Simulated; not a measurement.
An input:

```yaml
crystal:
  lattice:
    - [1.7708139523, 1.0223799121, 4.9860211025]
    - [-1.7708139523, 1.0223799121, 4.9860211025]
    - [0.0, -2.0447598241, 4.9860211025]
  atoms:
    - { symbol: As, position: [0.7883407894, 0.7883407894, 0.7883407894] }
    - { symbol: As, position: [0.2116592106, 0.2116592106, 0.2116592106] }
hamiltonian:
  xc: r2scan
  pseudopotentials:
    kind: paw
    paw:
      As: "pseudopotentials/As.paw"
basis:
  ecutwfc: 500
  fft_grid_basis: typed
kpoints:
  mp_grid: { grid: [17, 17, 17], shift: [0, 0, 0] }
magnetization:
  spin_polarized: false
scf:
  occupations: { method: fermi_dirac, width: 0.1 }
output:
  stress: true
```

and its output:

```
Engine: dft, x86_64-unknown-linux-gnu
Pseudopotentials: kind: paw
Pseudopotential: As, paw, valence charge 15, recommended cutoff 500 eV (meta_gga) 
Functional definition: r2SCAN
  parameter k0 = 0.174
  parameter k1 = 0.065
  parameter a1 = 4.9479
  exchange = r2scan_x(k0 = k0, k1 = k1, a1 = a1)
  correlation = r2scan_c
Crystal: 2 atoms, lattice volume = 54.161 Å³
Basis set: ecut = 500 eV, 1411 PW (Γ), exchange–correlation on 160×160×160 points (64 copies of the dense FFT grid, shifted against one another)
Bands: 19, of which v1, the nominal top of the filled ones, is band 15 counted from 1 (14 counted from 0)
Symmetry: 12 space group operations
Space group: R-3m (ITA 166), of the structure as read, at distance tolerance 3.8e-5 Å
k-points: 489 of 4913
Non-local potential: As, projectors of the file, l = 0: 2, l = 1: 2, l = 2: 3, l = 3: 1
PAW form: soft (Blöchl's): semilocal exchange-correlation on the pseudo side does not see the compensation charge
PAW frozen core: As, regenerated for the run's functional (the file was generated under x = pbe(κ = 0.804, μ = 0.2195149727645171), c = pbe(β = 0.06672455060314922))
PAW one-centre angular grid: As, 590 points (default); XC on 160 Gauss nodes
Initial density: superposition of atomic densities (neutral atoms: chi_scale 0, normalization atom), corrected by the library's trained network
Initial wavefunctions: pseudopotential atomic-orbital guess
Functional: x = r2scan, c = r2scan; τ floored in thin density (d = 2e-4 eV/Å³)
SCF iter   1: F=—  HF=-9729.142438 eV  |F-HF|=—  |Δ(HF+E_count)|=         —  Δρ=2.96e-3  dr2=3.79e-3  dr2_τ=4.52e-3  ethr=1.77e-3  ⟨swp⟩=5.2  Hψ=43713  notcnv=0
SCF iter   2: F=—  HF=-9729.150213 eV  |F-HF|=—  |Δ(HF+E_count)|=   7.77e-3  Δρ=1.50e-3  dr2=7.12e-4  dr2_τ=1.41e-5  ethr=1.26e-5  ⟨swp⟩=2.0  Hψ=22494  notcnv=0
SCF iter   3: F=—  HF=-9729.150610 eV  |F-HF|=—  |Δ(HF+E_count)|=   3.97e-4  Δρ=6.43e-4  dr2=1.20e-4  dr2_τ=2.37e-6  ethr=2.37e-6  ⟨swp⟩=2.0  Hψ=10373  notcnv=0
SCF iter   4: F=—  HF=-9729.150709 eV  |F-HF|=—  |Δ(HF+E_count)|=   9.98e-5  Δρ=7.75e-5  dr2=3.97e-6  dr2_τ=1.03e-7  ethr=4.01e-7  ⟨swp⟩=2.0  Hψ=11736  notcnv=0
SCF iter   5: F=—  HF=-9729.150709 eV  |F-HF|=—  |Δ(HF+E_count)|=   5.13e-7  Δρ=2.07e-5  dr2=1.10e-7  dr2_τ=3.74e-9  ethr=1.32e-8  ⟨swp⟩=3.0  Hψ=16771  notcnv=0
SCF iter   6: F=-9729.150709 eV  HF=-9729.150709 eV  |F-HF|=1.81e-9  |Δ(HF+E_count)|=   1.44e-7  Δρ=1.96e-6  dr2=1.17e-9  dr2_τ=4.65e-11  ethr=3.33e-10  ⟨swp⟩=4.1  Hψ=28423  notcnv=0
SCF 1 converged in 6 iterations: F = -9729.150709 eV  dr2 = 1.17e-9
SCF converged after 6 iterations
Free energy (F): -9729.150709 eV
Harris-Foulkes:  -9729.150709 eV  (|F-HF|=1.81e-9)
Internal energy: -9729.149639 eV  (E = F + TS)
E sigma→0 (E₀):  -9729.150174 eV
Entropy (-TS):   -0.001070 eV (-0.535 meV/atom)
Fermi energy:    7.547576 eV
--- Per-component energies (eV) ---
  E_band       = -580.657547
  E_kinetic    = 205.475558
  E_local      = -4295.563077  (includes V_loc(G=0)·N_el)
  E_nonlocal   = -1340.372755
  E_hartree    = 2283.732806
  E_xc         = -148.341476
  E_vxc        = -168.921032  (∫ρ·V_xc dr)
  E_paw        = -3694.185759  (= ΣΔE_a)
  E_vpaw       = 442.200757  (= ΣTr[D̂ρ^β])
  E_aug_tail   = -0.000013  (compensation charges beyond the density's cutoff)
  E_vtau       = 9.059145  (kinetic-family band-sum trace: ∫τ·v_τ [+ j·A + Jᵃ·Aᵃ] dr)
  E_ewald      = -2736.980108
  E_core_change = -2.914816  (= ΣΔE_core)
  E_smearing   = -0.001070  (= −TS)
  E_closure    = -0.000000  (closes the sum)
  Σ components = -9729.150709   (vs F -9729.150709, Δ=0.00e0)
--- Stress (GPa, compression-positive) ---
        2.671090       0.000000      -0.000000
        0.000000       2.671090      -0.000000
        0.000000      -0.000000       2.002812
  P = ⅓ Tr σ = 2.4483 GPa (24.483 kbar)
```

Cost: the r2SCAN equation of state behind this (2 atoms in its input) took 80 s of wall time on one thread (processor not recorded). The program was a development build.
